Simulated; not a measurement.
# ThPb3 (AuCu3 type): zero-pressure volume and bulk modulus with RPBE + D4

Aim: take the cell of ThPb3 (AuCu3 type) to zero pressure with RPBE + D4, then fit an equation of state.

Method: DFT RPBE + D4, scalar-relativistic, plane waves, PAW.

### 1 The structure to begin with

Symmetry: Pm-3m, No. 221, cubic system. Conventional cell: a = 4.855 Å, b = 4.855 Å, c = 4.855 Å, α = 90.00°, β = 90.00°, γ = 90.00°. Th (site symmetry m-3m) is surrounded by 12 Pb at 3.43 Å. Pb (site symmetry 4/mmm) has 4 Th at 3.43 Å and 8 Pb at 3.43 Å as nearest neighbours.

Structure file:

```cif
data_structure
_symmetry_space_group_name_H-M 'P 1'
_symmetry_Int_Tables_number 1
_cell_length_a 4.8550
_cell_length_b 4.8550
_cell_length_c 4.8550
_cell_angle_alpha 90.000
_cell_angle_beta 90.000
_cell_angle_gamma 90.000
_cell_volume 114.44
loop_
_atom_site_label
_atom_site_type_symbol
_atom_site_fract_x
_atom_site_fract_y
_atom_site_fract_z
_atom_site_occupancy
Th1 Th 0.00000 0.00000 0.00000 1
Pb1 Pb 0.00000 0.50000 0.50000 1
Pb2 Pb 0.50000 0.50000 0.00000 1
Pb3 Pb 0.50000 0.00000 0.50000 1
```

At PBE, an earlier run found 2.52 GPa for this cell of 28.609 Å³/atom (6×6×6 mesh), metallic.

### 2 At the given cell

Input file input.yaml:

```yaml
crystal:
  lattice:
    - [4.8549982128, 0.0, 0.0]
    - [0.0, 4.8549982128, 0.0]
    - [0.0, 0.0, 4.8549982128]
  atoms:
    - { symbol: Th, position: [0.0, 0.0, 0.0] }
    - { symbol: Pb, position: [0.0, 0.5, 0.5] }
    - { symbol: Pb, position: [0.5, 0.5, 0.0] }
    - { symbol: Pb, position: [0.5, 0.0, 0.5] }
basis:
  ecutwfc: 420
  ecutrho_ratio: 4
kpoints:
  mp_grid: { grid: [6, 6, 6] }
hamiltonian:
  xc: rpbe
  dispersion: d4
scf:
  occupations: { method: gaussian, width: 0.05 }
output:
  forces: true
  stress: true
  eigenvalues: true
```

Command:

```sh
> dft run input.yaml --threads 4 --pin off --max-ram 6144MiB --backend cpu --events-out ev --progress --plain --runs-dir out
```

Log, shortened:

```text
Warning: RAYON_NUM_THREADS=4 ignored (pool sized by the plan → 4); use --threads N
[...]
Pseudopotentials: kind: paw
Pseudopotential: Th, paw, valence charge 12, recommended cutoff 420 eV (normal), Th.paw
Pseudopotential: Pb, paw, valence charge 14, recommended cutoff 420 eV (normal), Pb.paw
Functional definition: RPBE
[...]
Crystal: 4 atoms, lattice volume = 114.437 Å³
Basis set: ecut = 420 eV, 2205 PW (Γ), exchange–correlation on 72×72×72 points (8 copies of the dense FFT grid, shifted against one another)
Bands: 33, of which v1, the nominal top of the filled ones, is band 27 counted from 1 (26 counted from 0)
Symmetry: 48 space group operations
Space group: Pm-3m (ITA 221), of the structure as read, at distance tolerance 4.9e-5 Å
k-points: 20 of 216
[...]
SCF iter   1: F=—  HF=-49020.805867 eV  |F-HF|=—  |Δ(HF+E_count)|=         —  Δρ=3.87e-3  dr2=2.86e-2  ethr=1.77e-3  ⟨swp⟩=6.1  Hψ=2777  notcnv=0
[...]
SCF iter   6: F=-49020.805814 eV  HF=-49020.805814 eV  |F-HF|=1.79e-8  |Δ(HF+E_count)|=   6.76e-7  Δρ=5.50e-6  dr2=4.74e-8  ethr=1.85e-10  ⟨swp⟩=11.2  Hψ=3203  notcnv=0
[...]
SCF converged after 6 iterations
Free energy (F): -49020.805814 eV
[...]
E sigma→0 (E₀):  -49020.802433 eV
Entropy (-TS):   -0.006762 eV (-1.691 meV/atom)
Fermi energy:    13.553404 eV
[...]
--- Forces (eV/Å), atoms counted from 1 ---
  atom   1  Th    -0.00000000    -0.00000000     0.00000000
  atom   2  Pb     0.00000000     0.00000000     0.00000000
  atom   3  Pb     0.00000000     0.00000000     0.00000000
  atom   4  Pb    -0.00000000    -0.00000000    -0.00000000
[...]
--- Stress (GPa, compression-positive) ---
       -0.107711       0.000000       0.000000
        0.000000      -0.107711       0.000000
       -0.000000       0.000000      -0.107711
  P = ⅓ Tr σ = -0.1077 GPa (-1.077 kbar)
--- Band table (eV; the first three rows and the last of 20) ---
[...]
```

Wall time 1.6 s (4 threads of Arm Neoverse V1, shared host); peak memory 0.47 GiB.

Result: volume 28.609 Å³/atom, pressure -0.11 GPa, no gap.

### 3 Stepping to 28.495 Å³/atom

Edit input.yaml of step 2 so:

```diff
@@ -2,5 +2,5 @@
   lattice:
-    - [4.8549982128, 0.0, 0.0]
-    - [0.0, 4.8549982128, 0.0]
-    - [0.0, 0.0, 4.8549982128]
+    - [4.8485162315, 0.0, 0.0]
+    - [0.0, 4.8485162315, 0.0]
+    - [0.0, 0.0, 4.8485162315]
   atoms:
```

Command:

```sh
> dft run input.yaml --threads 4 --pin off --max-ram 6144MiB --backend cpu --events-out ev --progress --plain --runs-dir out
```

Log, shortened:

```text
Warning: RAYON_NUM_THREADS=4 ignored (pool sized by the plan → 4); use --threads N
[...]
[... 4 set-up lines as earlier in the session ...]
[...]
Crystal: 4 atoms, lattice volume = 113.979 Å³
Basis set: ecut = 420 eV, 2205 PW (Γ), exchange–correlation on 72×72×72 points (8 copies of the dense FFT grid, shifted against one another)
Bands: 33, of which v1, the nominal top of the filled ones, is band 27 counted from 1 (26 counted from 0)
[... 1 set-up line as earlier in the session ...]
Space group: Pm-3m (ITA 221), of the structure as read, at distance tolerance 4.8e-5 Å
k-points: 20 of 216
[...]
SCF iter   1: F=—  HF=-49020.805815 eV  |F-HF|=—  |Δ(HF+E_count)|=         —  Δρ=3.86e-3  dr2=2.76e-2  ethr=1.77e-3  ⟨swp⟩=6.1  Hψ=2781  notcnv=0
[...]
SCF iter   6: F=-49020.805764 eV  HF=-49020.805764 eV  |F-HF|=1.79e-8  |Δ(HF+E_count)|=   2.30e-7  Δρ=5.06e-6  dr2=4.12e-8  ethr=1.85e-10  ⟨swp⟩=10.8  Hψ=3159  notcnv=0
[...]
SCF converged after 6 iterations
Free energy (F): -49020.805764 eV
[...]
E sigma→0 (E₀):  -49020.802444 eV
Entropy (-TS):   -0.006640 eV (-1.660 meV/atom)
Fermi energy:    13.619566 eV
[...]
--- Forces (eV/Å), atoms counted from 1 ---
  atom   1  Th    -0.00000000     0.00000000     0.00000000
  atom   2  Pb     0.00000000     0.00000000    -0.00000000
  atom   3  Pb     0.00000000     0.00000000     0.00000000
  atom   4  Pb     0.00000000    -0.00000000     0.00000000
[...]
--- Stress (GPa, compression-positive) ---
        0.143946       0.000000       0.000000
        0.000000       0.143946      -0.000000
        0.000000       0.000000       0.143946
  P = ⅓ Tr σ = 0.1439 GPa (1.439 kbar)
--- Band table (eV; the first three rows and the last of 20) ---
[...]
```

It took 1.5 s on 4 threads of Arm Neoverse V1, shared host; peak memory 0.47 GiB.

This gives: volume 28.495 Å³/atom, pressure 0.14 GPa, no gap.

### 4 Stepping to 28.560 Å³/atom

Edit input.yaml of step 3 so:

```diff
@@ -2,5 +2,5 @@
   lattice:
-    - [4.8485162315, 0.0, 0.0]
-    - [0.0, 4.8485162315, 0.0]
-    - [0.0, 0.0, 4.8485162315]
+    - [4.8522084968, 0.0, 0.0]
+    - [0.0, 4.8522084968, 0.0]
+    - [0.0, 0.0, 4.8522084968]
   atoms:
```

Command:

```sh
> dft run input.yaml --threads 4 --pin off --max-ram 6144MiB --backend cpu --events-out ev --progress --plain --runs-dir out
```

Log, shortened:

```text
Warning: RAYON_NUM_THREADS=4 ignored (pool sized by the plan → 4); use --threads N
[...]
[... 4 set-up lines as earlier in the session ...]
[...]
Crystal: 4 atoms, lattice volume = 114.240 Å³
Basis set: ecut = 420 eV, 2205 PW (Γ), exchange–correlation on 72×72×72 points (8 copies of the dense FFT grid, shifted against one another)
Bands: 33, of which v1, the nominal top of the filled ones, is band 27 counted from 1 (26 counted from 0)
[... 2 set-up lines as earlier in the session ...]
k-points: 20 of 216
[...]
SCF iter   1: F=—  HF=-49020.805880 eV  |F-HF|=—  |Δ(HF+E_count)|=         —  Δρ=3.86e-3  dr2=2.82e-2  ethr=1.77e-3  ⟨swp⟩=6.1  Hψ=2773  notcnv=0
[...]
SCF iter   6: F=-49020.805878 eV  HF=-49020.805878 eV  |F-HF|=1.99e-8  |Δ(HF+E_count)|=   2.99e-7  Δρ=5.21e-6  dr2=4.44e-8  ethr=1.85e-10  ⟨swp⟩=10.7  Hψ=3172  notcnv=0
[...]
SCF converged after 6 iterations
Free energy (F): -49020.805878 eV
[...]
E sigma→0 (E₀):  -49020.802522 eV
Entropy (-TS):   -0.006712 eV (-1.678 meV/atom)
Fermi energy:    13.581831 eV
[...]
--- Forces (eV/Å), atoms counted from 1 ---
  atom   1  Th    -0.00000000     0.00000000     0.00000000
  atom   2  Pb     0.00000000     0.00000000     0.00000000
  atom   3  Pb    -0.00000000     0.00000000     0.00000000
  atom   4  Pb     0.00000000    -0.00000000     0.00000000
[...]
--- Stress (GPa, compression-positive) ---
        0.000021       0.000000       0.000000
       -0.000000       0.000021       0.000000
        0.000000       0.000000       0.000021
  P = ⅓ Tr σ = 0.0000 GPa (0.000 kbar)
--- Band table (eV; the first three rows and the last of 20) ---
[...]
```

Run time: 1.5 s. Hardware: 4 threads of Arm Neoverse V1, shared host; peak memory 0.47 GiB.

Result: volume 28.560 Å³/atom, pressure 0.00 GPa, metallic.

### 5 Volume × 0.98 of the new zero

Edit input.yaml of step 4 so:

```diff
@@ -2,5 +2,5 @@
   lattice:
-    - [4.8522084968, 0.0, 0.0]
-    - [0.0, 4.8522084968, 0.0]
-    - [0.0, 0.0, 4.8522084968]
+    - [4.8196423579, 0.0, 0.0]
+    - [0.0, 4.8196423579, 0.0]
+    - [0.0, 0.0, 4.8196423579]
   atoms:
```

Command:

```sh
> dft run input.yaml --threads 4 --pin off --max-ram 6144MiB --backend cpu --events-out ev --progress --plain --runs-dir out
```

Log, shortened:

```text
Warning: RAYON_NUM_THREADS=4 ignored (pool sized by the plan → 4); use --threads N
[...]
[... 4 set-up lines as earlier in the session ...]
[...]
Crystal: 4 atoms, lattice volume = 111.955 Å³
Basis set: ecut = 420 eV, 2109 PW (Γ), exchange–correlation on 72×72×72 points (8 copies of the dense FFT grid, shifted against one another)
Bands: 33, of which v1, the nominal top of the filled ones, is band 27 counted from 1 (26 counted from 0)
[... 2 set-up lines as earlier in the session ...]
k-points: 20 of 216
[...]
SCF iter   1: F=—  HF=-49020.796273 eV  |F-HF|=—  |Δ(HF+E_count)|=         —  Δρ=3.87e-3  dr2=2.35e-2  ethr=1.77e-3  ⟨swp⟩=6.3  Hψ=2830  notcnv=0
[...]
SCF iter   6: F=-49020.796581 eV  HF=-49020.796581 eV  |F-HF|=9.55e-9  |Δ(HF+E_count)|=   1.65e-6  Δρ=8.07e-6  dr2=6.93e-8  ethr=1.85e-10  ⟨swp⟩=9.4  Hψ=3661  notcnv=0
[...]
SCF converged after 6 iterations
Free energy (F): -49020.796581 eV
[...]
E sigma→0 (E₀):  -49020.793629 eV
Entropy (-TS):   -0.005904 eV (-1.476 meV/atom)
Fermi energy:    13.919350 eV
[...]
--- Forces (eV/Å), atoms counted from 1 ---
  atom   1  Th     0.00000000    -0.00000000     0.00000000
  atom   2  Pb     0.00000000     0.00000000     0.00000000
  atom   3  Pb    -0.00000000     0.00000000     0.00000000
  atom   4  Pb    -0.00000000    -0.00000000    -0.00000000
[...]
--- Stress (GPa, compression-positive) ---
        1.330076      -0.000000       0.000000
        0.000000       1.330076       0.000000
        0.000000       0.000000       1.330076
  P = ⅓ Tr σ = 1.3301 GPa (13.301 kbar)
--- Band table (eV; the first three rows and the last of 20) ---
[...]
```

It took 1.6 s on 4 threads of Arm Neoverse V1, shared host; peak memory 0.47 GiB.

This gives: volume 27.989 Å³/atom, pressure 1.33 GPa, metallic.

### 6 Volume × 1.02 of the new zero

Edit input.yaml of step 5 so:

```diff
@@ -2,5 +2,5 @@
   lattice:
-    - [4.8196423579, 0.0, 0.0]
-    - [0.0, 4.8196423579, 0.0]
-    - [0.0, 0.0, 4.8196423579]
+    - [4.8843432644, 0.0, 0.0]
+    - [0.0, 4.8843432644, 0.0]
+    - [0.0, 0.0, 4.8843432644]
   atoms:
```

Command:

```sh
> dft run input.yaml --threads 4 --pin off --max-ram 6144MiB --backend cpu --events-out ev --progress --plain --runs-dir out
```

Log, shortened:

```text
Warning: RAYON_NUM_THREADS=4 ignored (pool sized by the plan → 4); use --threads N
[...]
[... 4 set-up lines as earlier in the session ...]
[...]
Crystal: 4 atoms, lattice volume = 116.525 Å³
Basis set: ecut = 420 eV, 2301 PW (Γ), exchange–correlation on 72×72×72 points (8 copies of the dense FFT grid, shifted against one another)
Bands: 33, of which v1, the nominal top of the filled ones, is band 27 counted from 1 (26 counted from 0)
[... 2 set-up lines as earlier in the session ...]
k-points: 20 of 216
[...]
SCF iter   1: F=—  HF=-49020.798214 eV  |F-HF|=—  |Δ(HF+E_count)|=         —  Δρ=3.85e-3  dr2=3.17e-2  ethr=1.77e-3  ⟨swp⟩=6.2  Hψ=2764  notcnv=0
[...]
SCF iter   6: F=-49020.797269 eV  HF=-49020.797269 eV  |F-HF|=1.56e-8  |Δ(HF+E_count)|=   1.60e-7  Δρ=5.23e-6  dr2=3.95e-8  ethr=1.85e-10  ⟨swp⟩=10.7  Hψ=3143  notcnv=0
[...]
SCF converged after 6 iterations
Free energy (F): -49020.797269 eV
[...]
E sigma→0 (E₀):  -49020.793713 eV
Entropy (-TS):   -0.007113 eV (-1.778 meV/atom)
Fermi energy:    13.258867 eV
[...]
--- Forces (eV/Å), atoms counted from 1 ---
  atom   1  Th    -0.00000000    -0.00000000    -0.00000000
  atom   2  Pb     0.00000000     0.00000000    -0.00000000
  atom   3  Pb     0.00000000    -0.00000000    -0.00000000
  atom   4  Pb     0.00000000    -0.00000000    -0.00000000
[...]
--- Stress (GPa, compression-positive) ---
       -1.184838      -0.000000       0.000000
       -0.000000      -1.184838       0.000000
        0.000000       0.000000      -1.184838
  P = ⅓ Tr σ = -1.1848 GPa (-11.848 kbar)
--- Band table (eV; the first three rows and the last of 20) ---
[...]
```

It took 1.6 s on 4 threads of Arm Neoverse V1, shared host; peak memory 0.47 GiB.

Result: volume 29.131 Å³/atom, pressure -1.18 GPa, no gap.

### 7 Volume × 0.96 of the new zero

Edit input.yaml of step 6 so:

```diff
@@ -2,5 +2,5 @@
   lattice:
-    - [4.8843432644, 0.0, 0.0]
-    - [0.0, 4.8843432644, 0.0]
-    - [0.0, 0.0, 4.8843432644]
+    - [4.7866300728, 0.0, 0.0]
+    - [0.0, 4.7866300728, 0.0]
+    - [0.0, 0.0, 4.7866300728]
   atoms:
```

Command:

```sh
> dft run input.yaml --threads 4 --pin off --max-ram 6144MiB --backend cpu --events-out ev --progress --plain --runs-dir out
```

Log, shortened:

```text
Warning: RAYON_NUM_THREADS=4 ignored (pool sized by the plan → 4); use --threads N
[...]
[... 4 set-up lines as earlier in the session ...]
[...]
Crystal: 4 atoms, lattice volume = 109.670 Å³
Basis set: ecut = 420 eV, 2103 PW (Γ), exchange–correlation on 64×64×64 points (8 copies of the dense FFT grid, shifted against one another)
Bands: 33, of which v1, the nominal top of the filled ones, is band 27 counted from 1 (26 counted from 0)
[... 2 set-up lines as earlier in the session ...]
k-points: 20 of 216
[...]
SCF iter   1: F=—  HF=-49020.765643 eV  |F-HF|=—  |Δ(HF+E_count)|=         —  Δρ=3.88e-3  dr2=1.99e-2  ethr=1.77e-3  ⟨swp⟩=6.0  Hψ=2776  notcnv=0
[...]
SCF iter   6: F=-49020.767123 eV  HF=-49020.767123 eV  |F-HF|=3.06e-9  |Δ(HF+E_count)|=   9.91e-8  Δρ=5.58e-6  dr2=3.46e-8  ethr=1.85e-10  ⟨swp⟩=10.7  Hψ=3183  notcnv=0
[...]
SCF converged after 6 iterations
Free energy (F): -49020.767123 eV
[...]
E sigma→0 (E₀):  -49020.764716 eV
Entropy (-TS):   -0.004814 eV (-1.203 meV/atom)
Fermi energy:    14.272888 eV
[...]
--- Forces (eV/Å), atoms counted from 1 ---
  atom   1  Th    -0.00000000     0.00000000     0.00000000
  atom   2  Pb     0.00000000     0.00000000     0.00000000
  atom   3  Pb     0.00000000     0.00000000     0.00000000
  atom   4  Pb    -0.00000000    -0.00000000     0.00000000
[...]
--- Stress (GPa, compression-positive) ---
        2.829987       0.000000       0.000000
       -0.000000       2.829987       0.000000
        0.000000       0.000000       2.829987
  P = ⅓ Tr σ = 2.8300 GPa (28.300 kbar)
--- Band table (eV; the first three rows and the last of 20) ---
[...]
```

Run time: 1.4 s. Hardware: 4 threads of Arm Neoverse V1, shared host; peak memory 0.45 GiB.

Result: volume 27.418 Å³/atom, pressure 2.83 GPa, metallic.

### 8 Volume × 1.04 of the new zero

Edit input.yaml of step 7 so:

```diff
@@ -2,5 +2,5 @@
   lattice:
-    - [4.7866300728, 0.0, 0.0]
-    - [0.0, 4.7866300728, 0.0]
-    - [0.0, 0.0, 4.7866300728]
+    - [4.9160606678, 0.0, 0.0]
+    - [0.0, 4.9160606678, 0.0]
+    - [0.0, 0.0, 4.9160606678]
   atoms:
```

Command:

```sh
> dft run input.yaml --threads 4 --pin off --max-ram 6144MiB --backend cpu --events-out ev --progress --plain --runs-dir out
```

Log, shortened:

```text
Warning: RAYON_NUM_THREADS=4 ignored (pool sized by the plan → 4); use --threads N
[...]
[... 4 set-up lines as earlier in the session ...]
[...]
Crystal: 4 atoms, lattice volume = 118.810 Å³
Basis set: ecut = 420 eV, 2325 PW (Γ), exchange–correlation on 72×72×72 points (8 copies of the dense FFT grid, shifted against one another)
Bands: 33, of which v1, the nominal top of the filled ones, is band 27 counted from 1 (26 counted from 0)
[... 2 set-up lines as earlier in the session ...]
k-points: 20 of 216
[...]
SCF iter   1: F=—  HF=-49020.774292 eV  |F-HF|=—  |Δ(HF+E_count)|=         —  Δρ=3.82e-3  dr2=3.53e-2  ethr=1.77e-3  ⟨swp⟩=5.9  Hψ=2786  notcnv=0
[...]
SCF iter   6: F=-49020.772690 eV  HF=-49020.772690 eV  |F-HF|=2.17e-9  |Δ(HF+E_count)|=   1.95e-7  Δρ=8.53e-6  dr2=7.45e-8  ethr=1.85e-10  ⟨swp⟩=8.5  Hψ=3619  notcnv=0
[...]
SCF converged after 6 iterations
Free energy (F): -49020.772690 eV
[...]
E sigma→0 (E₀):  -49020.769086 eV
Entropy (-TS):   -0.007208 eV (-1.802 meV/atom)
Fermi energy:    12.949224 eV
[...]
--- Forces (eV/Å), atoms counted from 1 ---
  atom   1  Th    -0.00000000     0.00000000    -0.00000000
  atom   2  Pb     0.00000000    -0.00000000     0.00000000
  atom   3  Pb     0.00000000    -0.00000000    -0.00000000
  atom   4  Pb     0.00000000    -0.00000000     0.00000000
[...]
--- Stress (GPa, compression-positive) ---
       -2.243143      -0.000000       0.000000
        0.000000      -2.243143      -0.000000
        0.000000       0.000000      -2.243143
  P = ⅓ Tr σ = -2.2431 GPa (-22.431 kbar)
--- Band table (eV; the first three rows and the last of 20) ---
[...]
```

Wall time 1.6 s (4 threads of Arm Neoverse V1, shared host); peak memory 0.47 GiB.

This gives: volume 29.702 Å³/atom, pressure -2.24 GPa, no gap.

### 9 Energy and pressure against volume

Energies have the smearing extrapolated to zero and count from the lowest point.

| volume (Å³/atom) | energy (meV/atom) | pressure (GPa) |
| --- | --- | --- |
| 27.418 | 9.45 | 2.83 |
| 27.989 | 2.22 | 1.33 |
| 28.560 | 0.00 | 0.00 |
| 29.131 | 2.20 | -1.18 |
| 29.702 | 8.36 | -2.24 |

volume (Å³/atom), energy (meV/atom) and a bar:
```
    27.42        9.5 ##############################
    27.99        2.2 #######
    28.56        0.0 
    29.13        2.2 #######
    29.70        8.4 ###########################
```

### 10 What came out

| quantity | value |
| --- | --- |
| V0 | 28.550 Å³/atom |
| B0 | 62 GPa |
| gap on the mesh | none (metal) |
| dispersion energy | -822 meV/atom |
| time in all | 11 s |

RPBE + D4 puts the minimum at 28.55 Å³/atom, -0.2 % from the cell given, which stood at 2.5 GPa under PBE, with a bulk modulus of 62 GPa. The PAW datasets were made for PBE. Spin–orbit coupling is left out, though the cell holds Th; in elements this heavy it can shift levels and gaps by tenths of an eV.
